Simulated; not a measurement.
# Lattice vibrations of Ga2SbAs at Γ

Method: DFT PBEsol, scalar-relativistic, plane waves, PAW. Settings: 420 eV plane-wave cutoff, Γ-centred 12×12×6 mesh, Fermi-Dirac smearing of 0.15 eV. No spin polarisation. Phonons by linear response, acoustic sum rule imposed.

Equilibrium structure at this level:
```xyz
4
Lattice="4.1512 0.0000 0.0000 -2.0756 3.5950 0.0000 0.0000 0.0000 6.8546" Properties=species:S:1:pos:R:3 pbc="T T T"
Ga    0.0000    0.0000    3.3299
Ga    2.0756    1.1983    0.1105
Sb    0.0000    0.0000    5.9833
As    2.0756    1.1983    2.5704
```

The cell was built by swapping an element in a database structure (itself possibly hypothetical) and relaxing; it need not be the stable form of this composition. In a metal, frequencies and elastic constants depend on the k mesh and the smearing, soft modes and shear constants most. Spin–orbit coupling is left out, which matters for heavy elements. A semilocal functional can close a gap that the real compound has.

Optical modes at Γ; i marks an imaginary frequency:
```
frequency (cm⁻¹) degeneracy
              44           2
             170           1
             203           1
             223           2
             234           2
             247           1
```

All 9 optical modes at Γ are real: no displacement of atoms at fixed cell lowers the energy to second order. Strains and modes at other wave vectors aren't tested by this run.

Cost: 1 run of about 14 core-minutes, on Arm Neoverse V2 (shared hosts).